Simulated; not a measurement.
# MgCrF6: one geometry, two states

An SCF can end in more than one state. Here MgCrF6, a cell strained and shaken away from equilibrium, is run from each state found earlier: which lies lowest, and what else changes?

Program: an electronic-structure code. Level of theory: DFT, PBE, with U_eff = 4.3 eV on Cr d, plane waves, PAW. These are calculated values, not measurements.

## 1. Geometry

Cell: a = 5.178 Å, b = 5.181 Å, c = 5.362 Å, α = 118.91°, β = 89.92°, γ = 120.05°. First neighbours, in Å: Cr1: 6 F at 1.48 to 2.15; F2: 1 Cr at 1.76, 1 Mg at 1.93; F3: 1 Cr at 2.15, 1 Mg at 2.32; F4: 1 Cr at 1.48, 1 Mg at 2.12; F5: 1 Mg at 2.01, 1 Cr at 2.14; F6: 1 Cr at 1.70, 1 Mg at 1.85; F7: 1 Cr at 1.96, 1 Mg at 2.18; Mg8: 6 F at 1.85 to 2.32.

Its coordinates follow in the input file.

The states: A, Cr1 up (collinear spin); B, no atom with a moment over 0.3 μB (no spin polarisation). Each run reads its own saved solution as saved_state.

## 2. State A: the run

File input.yaml:

```yaml
crystal:
  lattice:
    - [5.17798, -0.003351, 0.002335]
    - [-2.591892, 4.486425, -0.001389]
    - [0.003943, -2.990051, 4.451298]
  atoms:
    - { symbol: Cr, position: [0.988967, 0.967288, 0.987627] }
    - { symbol: F, position: [0.258839, 0.934782, 0.796477] }
    - { symbol: F, position: [0.902384, 0.220974, 0.810891] }
    - { symbol: F, position: [0.72459, 0.583406, 0.807698] }
    - { symbol: F, position: [0.705593, 0.097693, 0.24392] }
    - { symbol: F, position: [0.137046, 0.878523, 0.195026] }
    - { symbol: F, position: [0.33106, 0.477461, 0.254853] }
    - { symbol: Mg, position: [0.436817, 0.016871, 0.505325] }
kpoints:
  mp_grid: { grid: [4, 5, 4], shift: [0.5, 0.5, 0.5] }
magnetization:
  spin_polarized: true
scf:
  occupations: { method: cold, width: 0.0155 }
  lower_state_search: "off"
  max_iter: 200
hamiltonian:
  pseudopotentials: { kind: paw }
  xc: pbe
  hubbard: { projectors: atomic, sites: [{ species: Cr, l: d, u_eff: 4.3 }] }
basis:
  ecutwfc: 420
  fft_grid_basis: typed
output:
  forces: true
  stress: true
  eigenvalues: true
  populations: true
  elf: true
  write_potential: true
  volumetric_format: npy
  dos:
    e_range: [-12, 8]
    de: 0.05
    projected: { site_lists: { Cr: [Cr], F: [F], Mg: [Mg] } }
  write_density: true
checkpoint:
  read: saved_state
```

Run with:

```sh
$ dft run input.yaml --threads 1 --pin off --max-ram 2560MiB --backend cpu --events-out ev --progress --plain --runs-dir out
```

## 4. State B: the run

input.yaml, as its differences from that of step 2:

```diff
@@ -17,3 +17,3 @@
 magnetization:
-  spin_polarized: true
+  spin_polarized: false
 scf:
```

(Steps that only read results are left out.)

What does the calculation give? Wanted: for each run, free energy; largest site moment; size of the net moment; gap; pressure; largest force.

The runs gave:

```tsv
state	free energy (meV/atom)	largest site moment (μB)	size of the net moment (μB/cell)	gap (eV)	pressure (GPa)	largest force (eV/Å)	SCF cycles
A	0.0	1.34	2.00	0.83	14.2	18.24	9
B	162.9	–	–	0.82	12.5	16.15	8
```

What this shows: State A wins by 162.9 meV per atom over B. The atoms are far from rest (forces to 18.2 eV/Å), so order and character hold for this geometry alone. At the same volume their pressures differ by 1.7 GPa, the state with the larger moments having the higher pressure, so it wants the larger volume. Not all runs allow spin: where it is off, the gap in energy is mostly the cost of forbidding moments, not two ends of one search.

Keep in mind: atoms or cell far from equilibrium.

Timing: of two timed runs behind this (inputs of 8 atoms), the shorter needed 28 s of wall time and the longer 67 s, on one thread of Arm Neoverse V1. The hosts were shared with other jobs. The program was a development build.
